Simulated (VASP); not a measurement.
GeSe:

```
CELL_PARAMETERS angstrom
3.46961 0.00000 0.00000
0.00000 3.46961 0.00000
0.00000 0.00000 3.46961
ATOMIC_POSITIONS crystal
Ge 0.00000 0.00000 0.00000
Se 0.50000 0.50000 0.50000
```

The cell was built by a generator and needn't be a form met in nature.

Base run:

| Item | Value |
| --- | --- |
| Program | VASP 6.6.1 |
| Functional | PBE |
| Potentials or basis | VASP PAW PBE potentials, release 64 (Ge_d, Se) |
| Cutoff | 520 eV |
| k mesh | 6 × 6 × 6 |
| Occupations | fermi-dirac, width 0.02 eV |
| Spin | no spin polarisation |

Its results: band gap on the k mesh none (metal or under the smearing width); pressure 0.9 GPa.

Problem. The run is repeated on the same cell with these changes: functional from PBE to HSE06; k mesh from 6 × 6 × 6 to 4 × 4 × 4. What comes out?

Solution. Band gap on the k mesh none (metal or under the smearing width); pressure 1.5 GPa.

Several settings changed at once, so the effect can't be laid on one alone.

Caveats: some runs use coarse meshes; the PAW data sets were made with another functional, which shifts forces and pressure a little (some runs).

Wall time of the runs with 2 atoms in the input: PBE single point, 13 s; HSE06 single point, 8.4 min. They ran on one MPI rank of Intel Xeon Platinum 8488C (Sapphire Rapids). Launch command: `mpirun -np 1 vasp_std > vasp.out`. Each time covers all that its run computed. The hosts were shared, so the times are rough.
